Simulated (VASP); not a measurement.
# BaZrO₃, band structure: which settings are enough?

BaZrO₃, Pm-3m (no. 221), 5 atoms in the cell. AM05; PAW potentials Ba_sv, Zr_sv, O (PBE set). VASP 6.6.1.

Wanted: band energies at the path's corners within 0.02 eV; smallest gap over path and mesh within 0.01 eV.

What the run is for: bands; Route: KPOINTS_OPT.

Band energies at the path's corners: the two highest filled and two next bands alone, counted from the valence top.

POSCAR:
```
BaZrO3
1.0
    4.1913400000      0.0000000000      0.0000000000
    0.0000000000      4.1913400000      0.0000000000
    0.0000000000      0.0000000000      4.1913400000
Ba Zr O
1 1 3
Direct
    0.0000000000      0.0000000000      0.0000000000
    0.5000000000      0.5000000000      0.5000000000
    0.5000000000      0.5000000000      0.0000000000
    0.5000000000      0.0000000000      0.5000000000
    0.0000000000      0.5000000000      0.5000000000
```

The series start from Plane-wave cutoff (eV): 460; k-point mesh: 4 × 4 × 4; Electronic threshold (eV): 1e-6; Precision mode (PREC): Accurate; Bands in all (NBANDS): 35; Aspherical gradient terms in the spheres (LASPH): yes; Highest l that the mixer handles (LMAXMIX): 4. Each series keeps the choices made before it, and each single choice may use up half of a tolerance.

## Plane-wave cutoff (eV)

| Plane-wave cutoff (eV) | Band energies at the path's corners, largest deviation (eV) | Smallest gap over path and mesh (eV) | Time (s) |
|---|---|---|---|
| 320 | 0.054 | 3.156 | 18 |
| 400 | 0.009 | 3.126 | 33 |
| 460 | 0.001 | 3.118 | 43 |
| 520 | 0.001 | 3.116 | 38 |
| 640 (reference) | 0.000 | 3.118 | 61 |

## k-point mesh

| k-point mesh | Band energies at the path's corners, largest deviation (eV) | Smallest gap over path and mesh (eV) | Time (s) |
|---|---|---|---|
| 2 × 2 × 2 | 0.227 | 2.920 | 37 |
| 3 × 3 × 3 | 0.038 | 3.091 | 37 |
| 4 × 4 × 4 | 0.007 | 3.118 | 43 |
| 5 × 5 × 5 | 0.001 | 3.123 | 47 |
| 7 × 7 × 7 (reference) | 0.000 | 3.124 | 57 |

## Electronic threshold (eV)

| Electronic threshold (eV) | Band energies at the path's corners, largest deviation (eV) | Smallest gap over path and mesh (eV) | Time (s) |
|---|---|---|---|
| 0.001 | 0.002 | 3.122 | 20 |
| 0.0001 | 0.002 | 3.122 | 22 |
| 1e-5 | 0.000 | 3.123 | 23 |
| 1e-6 | 0.000 | 3.123 | 28 |
| 1e-7 (reference) | 0.000 | 3.123 | 26 |

## Precision mode (PREC)

| Precision mode (PREC) | Band energies at the path's corners, largest deviation (eV) | Smallest gap over path and mesh (eV) | Time (s) |
|---|---|---|---|
| SingleN | 0.001 | 3.123 | 11 |
| Normal | 0.000 | 3.122 | 11 |
| Accurate (reference) | 0.000 | 3.122 | 20 |

## Bands in all (NBANDS)

| Bands in all (NBANDS) | Band energies at the path's corners, largest deviation (eV) | Smallest gap over path and mesh (eV) | Time (s) |
|---|---|---|---|
| 22 | 0.003 | 3.120 | 8.4 |
| 23 | 0.002 | 3.121 | 8.5 |
| 24 | 0.001 | 3.123 | 8.7 |
| 26 | 0.001 | 3.123 | 9.2 |
| 35 | 0.001 | 3.123 | 11 |
| 45 (reference) | 0.000 | 3.122 | 13 |

## Aspherical gradient terms in the spheres (LASPH)

| Aspherical gradient terms in the spheres (LASPH) | Band energies at the path's corners, largest deviation (eV) | Smallest gap over path and mesh (eV) | Time (s) |
|---|---|---|---|
| yes | 0.000 | 3.120 | 8.4 |
| no | 0.003 | 3.119 | 5.9 |

## Highest l that the mixer handles (LMAXMIX)

| Highest l that the mixer handles (LMAXMIX) | Band energies at the path's corners, largest deviation (eV) | Smallest gap over path and mesh (eV) | Time (s) |
|---|---|---|---|
| 4 | 0.000 | 3.120 | 8.4 |
| 2 | 0.000 | 3.120 | 8.4 |
| 6 | 0.000 | 3.120 | 8.4 |

## Question

The rows run from the loosest to the tightest (no order: aspherical gradient terms in the spheres, highest l that the mixer handles). For each series: choose the loosest value from which every tighter one stays within half of the tolerance; where there is no order, keep the first row unless others stay within half of the tolerance and take at least 30 % less time, and then take the fastest.

## Answer

- Plane-wave cutoff (eV): 460
- k-point mesh: 5 × 5 × 5
- Electronic threshold (eV): 0.001
- Precision mode (PREC): SingleN
- Bands in all (NBANDS): 22
- Aspherical gradient terms in the spheres (LASPH): yes
- Highest l that the mixer handles (LMAXMIX): 4

## All choices together

| Input | Band energies at the path's corners, largest deviation (eV) | Smallest gap over path and mesh (eV) | Time (s) |
|---|---|---|---|
| the program's defaults (naive) | 0.028 | 3.098 | 13 |
| chosen settings | 0.002 | 3.120 | 8.4 |
| reference settings throughout | 0.000 | 3.124 | 194 |

The tolerance is met.

## The input

INCAR:
```
SYSTEM = BaZrO3
ALGO = Normal ; EDIFF = 0.001
EFERMI = MIDGAP ; ENCUT = 460
GGA = AM ; GGA_COMPAT = .FALSE.
ISMEAR = 0 ; LASPH = .TRUE.
LCHARG = .FALSE. ; LMAXMIX = 4
LREAL = .FALSE. ; LWAVE = .FALSE.
NBANDS = 22 ; NELM = 120
PREC = SingleN ; SIGMA = 0.03
```

KPOINTS:
```
Automatic mesh
0
Gamma
  5 5 5
  0 0 0
```

KPOINTS_OPT:
```
path GXMGRX,MR
5
line-mode
reciprocal
 0.0000000000  0.0000000000  0.0000000000  G
 0.0000000000  0.5000000000  0.0000000000  X

 0.0000000000  0.5000000000  0.0000000000  X
 0.5000000000  0.5000000000  0.0000000000  M

 0.5000000000  0.5000000000  0.0000000000  M
 0.0000000000  0.0000000000  0.0000000000  G

 0.0000000000  0.0000000000  0.0000000000  G
 0.5000000000  0.5000000000  0.5000000000  R

 0.5000000000  0.5000000000  0.5000000000  R
 0.0000000000  0.5000000000  0.0000000000  X

 0.5000000000  0.5000000000  0.0000000000  M
 0.5000000000  0.5000000000  0.5000000000  R
```

Commands:
```
cat potpaw_PBE.64/Ba_sv/POTCAR potpaw_PBE.64/Zr_sv/POTCAR potpaw_PBE.64/O/POTCAR > POTCAR
mpirun -np 1 vasp_std > vasp.out
```

Limits: AM05 gaps are mostly well below measured ones; spin-orbit coupling is off, though it shifts bands of the heavy elements by a tenth of an eV or more; 5 points a segment give these numbers, but are too few to draw the bands.

The chosen input took VASP 6.6.1 8.4 s on 1 core (Intel Xeon 6975P-C (Granite Rapids)), a shared host.

## An input that fails: one k point for a small cell

It runs to its end, but against the unchanged starting input it is off by 3.413 eV in the band energies at the path's corners, 3.118 eV in the smallest gap over path and mesh.

k mesh: 4 × 4 × 4 becomes 1 × 1 × 1.

Changes against the starting input:
```
- NELM = 120
+ NELM = 57
```
